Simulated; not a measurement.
Input

```yaml
crystal:
  lattice:
    - [0.0, 1.9221919214, 1.9221919214]
    - [1.9221919214, 0.0, 1.9221919214]
    - [1.9221919214, 1.9221919214, 0.0]
  atoms:
    - { symbol: Cu, position: [0.0, 0.0, 0.0] }
hamiltonian:
  xc: blyp
  pseudopotentials:
    kind: paw
    paw:
      Cu: "pseudopotentials/Cu.paw"
basis:
  ecutwfc: 420
  fft_grid_basis: typed
kpoints:
  mp_grid: { grid: [24, 24, 24], shift: [0, 0, 0] }
magnetization:
  spin_polarized: false
scf:
  occupations: { method: fermi_dirac, width: 0.1 }
output:
  stress: true
```

Output

```
Engine: dft, x86_64-unknown-linux-gnu
Pseudopotentials: kind: paw
Pseudopotential: Cu, paw, valence charge 19, recommended cutoff 420 eV (normal) 
Functional definition: BLYP
  parameter beta = 0.0042
  parameter a = 0.04918
  parameter b = 0.132
  parameter c = 0.2533
  parameter d = 0.349
  exchange = b88_x(beta = beta)
  correlation = lyp_c(a = a, b = b, c = c, d = d)
Crystal: 1 atoms, lattice volume = 14.204 Å³
Basis set: ecut = 420 eV, 283 PW (Γ), exchange–correlation on 40×40×40 points (8 copies of the dense FFT grid, shifted against one another)
Bands: 14, of which v1, the nominal top of the filled ones, is band 10 counted from 1 (9 counted from 0)
Symmetry: 48 space group operations
Space group: Fm-3m (ITA 225), of the structure as read, at distance tolerance 2.4e-5 Å
k-points: 413 of 13824
Non-local potential: Cu, projectors of the file, l = 0: 3, l = 1: 2, l = 2: 3, l = 3: 1
PAW form: soft (Blöchl's): semilocal exchange-correlation on the pseudo side does not see the compensation charge
PAW frozen core: Cu, regenerated for the run's functional, and the local potential with it (the file was generated under x = pbe(κ = 0.804, μ = 0.2195149727645171), c = pbe(β = 0.06672455060314922))
PAW one-centre angular grid: Cu, 590 points (default); XC on 64 Gauss nodes
Initial density: superposition of atomic densities (neutral atoms: chi_scale 0, normalization atom), corrected by the library's trained network
Initial wavefunctions: pseudopotential atomic-orbital guess
Functional: x = b88, c = lyp
SCF iter   1: F=—  HF=-6634.138482 eV  |F-HF|=—  |Δ(HF+E_count)|=         —  Δρ=1.43e-2  dr2=2.31e-2  ethr=1.77e-3  ⟨swp⟩=5.5  Hψ=28837  notcnv=0
SCF iter   2: F=—  HF=-6634.136417 eV  |F-HF|=—  |Δ(HF+E_count)|=   2.06e-3  Δρ=8.10e-3  dr2=8.32e-3  ethr=1.21e-4  ⟨swp⟩=1.0  Hψ=9086  notcnv=0
SCF iter   3: F=—  HF=-6634.135535 eV  |F-HF|=—  |Δ(HF+E_count)|=   8.82e-4  Δρ=3.29e-3  dr2=1.18e-3  ethr=4.38e-5  ⟨swp⟩=1.0  Hψ=5734  notcnv=0
SCF iter   4: F=—  HF=-6634.135346 eV  |F-HF|=—  |Δ(HF+E_count)|=   1.90e-4  Δρ=2.73e-4  dr2=3.66e-6  ethr=6.20e-6  ⟨swp⟩=2.5  Hψ=8015  notcnv=0
SCF iter   5: F=—  HF=-6634.135367 eV  |F-HF|=—  |Δ(HF+E_count)|=   2.18e-5  Δρ=6.48e-5  dr2=4.36e-7  ethr=1.93e-8  ⟨swp⟩=2.0  Hψ=9731  notcnv=0
SCF iter   6: F=-6634.135367 eV  HF=-6634.135367 eV  |F-HF|=1.59e-10  |Δ(HF+E_count)|=   8.01e-8  Δρ=6.20e-6  dr2=4.08e-9  ethr=5.26e-10  ⟨swp⟩=4.0  Hψ=17940  notcnv=0
SCF 1 converged in 6 iterations: F = -6634.135367 eV  dr2 = 4.08e-9
SCF converged after 6 iterations
Free energy (F): -6634.135367 eV
Harris-Foulkes:  -6634.135367 eV  (|F-HF|=1.59e-10)
Internal energy: -6634.125464 eV  (E = F + TS)
E sigma→0 (E₀):  -6634.130416 eV
Entropy (-TS):   -0.009903 eV (-9.903 meV/atom)
Fermi energy:    13.615776 eV
--- Per-component energies (eV) ---
  E_band       = -411.214252
  E_kinetic    = 299.109082
  E_local      = -4383.658693  (includes V_loc(G=0)·N_el)
  E_nonlocal   = 387.227610
  E_hartree    = 1927.042409
  E_xc         = -87.087861
  E_vxc        = -111.934414  (∫ρ·V_xc dr)
  E_paw        = -1676.995370  (= ΣΔE_a)
  E_vpaw       = -456.037522  (= ΣTr[D̂ρ^β])
  E_aug_tail   = 0.000233  (compensation charges beyond the density's cutoff)
  E_ewald      = -3099.763343
  E_core_change = 0.000469  (= ΣΔE_core)
  E_smearing   = -0.009903  (= −TS)
  E_closure    = 0.000000  (closes the sum)
  Σ components = -6634.135367   (vs F -6634.135367, Δ=0.00e0)
--- Stress (GPa, compression-positive) ---
       -9.719919      -0.000000       0.000000
       -0.000000      -9.719919      -0.000000
        0.000000       0.000000      -9.719919
  P = ⅓ Tr σ = -9.7199 GPa (-97.199 kbar)
```

Timing: the BLYP equation of state behind this took 11 s on one thread (processor not recorded). The program was a development build.
